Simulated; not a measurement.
Molecular dynamics on a 2×2×1 supercell (16 atoms) of LaScN2 (ordering on wurtzite), relaxed with r2SCAN. Forces come from r2SCAN in a plane-wave code: a Langevin thermostat at fixed volume, 300 K, steps of 2 fs. Classical nuclei, no spin polarisation; a few dozen steps show the first response, not equilibrium. The structure comes from a prototype and may be hypothetical.

```yaml
crystal:
  lattice:
    - [7.6397274686, 1.0e-10, 0.0]
    - [-3.8198637344, 6.6161980658, 0.0]
    - [0.0, 0.0, 5.7195678437]
  atoms:
    - { symbol: Sc, position: [0.1666666667, 0.3333333333, -0.0038927458] }
    - { symbol: La, position: [0.3333333333, 0.1666666667, 0.4764946961] }
    - { symbol: "N", position: [0.1666666667, 0.3333333333, 0.3522729652] }
    - { symbol: "N", position: [0.3333333333, 0.1666666667, 0.9251250845] }
    - { symbol: Sc, position: [0.1666666667, 0.8333333333, -0.0038927458] }
    - { symbol: La, position: [0.3333333333, 0.6666666667, 0.4764946961] }
    - { symbol: "N", position: [0.1666666667, 0.8333333333, 0.3522729652] }
    - { symbol: "N", position: [0.3333333333, 0.6666666667, 0.9251250845] }
    - { symbol: Sc, position: [0.6666666667, 0.3333333333, -0.0038927458] }
    - { symbol: La, position: [0.8333333333, 0.1666666667, 0.4764946961] }
    - { symbol: "N", position: [0.6666666667, 0.3333333333, 0.3522729652] }
    - { symbol: "N", position: [0.8333333333, 0.1666666667, 0.9251250845] }
    - { symbol: Sc, position: [0.6666666667, 0.8333333333, -0.0038927458] }
    - { symbol: La, position: [0.8333333333, 0.6666666667, 0.4764946961] }
    - { symbol: "N", position: [0.6666666667, 0.8333333333, 0.3522729652] }
    - { symbol: "N", position: [0.8333333333, 0.6666666667, 0.9251250845] }
kpoints:
  mp_grid: { grid: [3, 3, 2] }
hamiltonian:
  xc: r2scan
scf:
  occupations: { method: fermi_dirac, width: 0.026 }
md:
  ensemble: nvt_langevin
  temperature: 300
  timestep: 2.0
  n_steps: 20
  initial_velocities: maxwell_boltzmann
  seed: 103
```

Command: `dft run input.yaml --threads 4 --pin off --max-ram 3686MiB --backend cpu --events-out ev --progress --plain --runs-dir out`. It ended after 7.6 min on 4 threads of Arm Neoverse N1, on a shared host, load about 0.9 per core; peak host memory 1.6 GiB.

| step | t (fs) | T (K) | free energy F from step 0 (meV/atom) | kinetic energy (meV/atom) | largest force (eV/Å) |
| --- | --- | --- | --- | --- | --- |
| 0 | 0 | 281 | 0.0 | 36.4 | 0.05 |
| 1 | 2 | 262 | 0.6 | 33.8 | 0.23 |
| 2 | 4 | 236 | 2.4 | 30.5 | 0.46 |
| 3 | 6 | 227 | 5.1 | 29.3 | 0.65 |
| 4 | 8 | 212 | 8.4 | 27.4 | 0.80 |
| 5 | 10 | 204 | 11.8 | 26.3 | 0.91 |
| 6 | 12 | 186 | 15.1 | 24.1 | 0.98 |
| 7 | 14 | 198 | 17.9 | 25.6 | 1.06 |
| 8 | 16 | 214 | 20.3 | 27.6 | 1.11 |
| 9 | 18 | 216 | 21.7 | 28.0 | 1.16 |
| 10 | 20 | 217 | 22.1 | 28.0 | 1.18 |
| 11 | 22 | 218 | 21.9 | 28.2 | 1.18 |
| 12 | 24 | 244 | 21.1 | 31.6 | 1.17 |
| 13 | 26 | 271 | 20.4 | 35.0 | 1.13 |
| 14 | 28 | 281 | 20.2 | 36.4 | 1.13 |
| 15 | 30 | 289 | 20.8 | 37.3 | 1.14 |
| 16 | 32 | 280 | 22.1 | 36.2 | 1.23 |

The temperature starts at 281 K, is lowest at step 6 (186 K, 12 fs) and ends at 280 K. The atoms start on their lattice sites with kinetic energy alone, so much of it first passes into potential energy. By the last step the atoms have moved 0.08 Å in the root mean square, the drift of the whole cell taken out, 0.13 Å at most. The job's limit cut the run after 16 of 20 steps.

Positions (Å) and forces (eV/Å) at step 16:
```
Sc  -0.103   2.259  -0.007     0.459  -0.262   0.055
La   1.821   1.128   2.743     0.403  -0.459  -0.016
N   -0.092   2.235   2.074     0.079   0.026  -0.649
N    1.942   1.165   5.314    -0.234  -0.115  -0.029
Sc  -1.819   5.605  -0.053    -0.902  -0.482   0.486
La   0.085   4.420   2.707    -0.993   0.317   0.250
N   -1.915   5.481   1.994     0.700   0.490   0.154
N   -0.012   4.407   5.256     0.164   0.141   0.211
Sc   3.828   2.183   0.048    -0.360   0.589  -1.015
La   5.673   1.068   2.761    -0.044   0.581   0.191
N    3.757   2.151   2.035    -0.018   0.386   0.424
N    5.711   1.134   5.230    -0.008  -0.060   0.624
Sc   1.907   5.522  -0.002     0.609   0.033  -0.675
La   3.833   4.446   2.767     0.513  -0.791  -0.182
N    1.989   5.540   1.995    -0.441  -0.200   0.008
N    3.807   4.516   5.258     0.074  -0.194   0.161
```
